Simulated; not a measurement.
# Structure optimisation: cobalt, omega (AlB2-type)

Level of theory: DFT, PBEsol, plane waves (420 eV) with PAW, scalar-relativistic. The PAW files were generated under PBE, with cores re-solved for the functional.

k-point mesh 9×9×13, Fermi-Dirac smearing 0.05 eV, starting moments 1.70 ×3 μB. Cell and atoms relax.

Starting structure:

```yaml
crystal:
  lattice:
    - [3.97014, 0.00000, 0.00000]
    - [-1.98507, 3.43825, 0.00000]
    - [0.00000, 0.00000, 2.43370]
  atoms:
    - { symbol: Co, position: [0.00000, 0.00000, 0.00000] }
    - { symbol: Co, position: [0.33333, 0.66667, 0.50000] }
    - { symbol: Co, position: [0.66667, 0.33333, 0.50000] }
```

Problem. What cell does the relaxation end in?

Solution. P6/mmm (spin ignored) with a = 3.902 Å, c = 2.404 Å (c/a = 0.616); 10.57 Å³ per atom against 11.07 at the start (-4.6 %).

Problem. How much energy does the relaxation gain?

Solution. 16.8 meV per atom.

Path of the relaxation (the plane waves are chosen anew near the end, which can shift the energy a little):

| step | E − E(final) (meV/atom) | V (Å³/atom) | P (GPa) | max force (eV/Å) |
| --- | --- | --- | --- | --- |
| 0 | 16.76 | 11.074 | -10.02 | 0.000 |
| 1 | 2.74 | 10.777 | -4.42 | 0.000 |
| 2 | -0.52 | 10.554 | 0.40 | 0.000 |
| 3 | -0.52 | 10.572 | 0.00 | 0.000 |
| 4 | 0.00 | 10.572 | -0.07 | 0.000 |
| 5 | 0.00 | 10.568 | 0.00 | 0.000 |
| 6 | 0.00 | 10.568 | 0.00 | 0.000 |

Problem. Which magnetic state does it end in?

Solution. ferromagnetic, net 1.63 μB per atom; moments 1.70 ×2, 1.66 μB.

Time and hardware: the PBEsol relaxation behind this (3 atoms in its input) took 49 s (wall time) on 2 threads of Arm Neoverse V1, with a peak memory of 0.42 GiB. Launch command: `dft run input.yaml --threads 2 --pin off --max-ram 5120MiB --backend cpu --events-out ev --progress --plain --runs-dir out`. The host was shared with other jobs. The program was a development build.
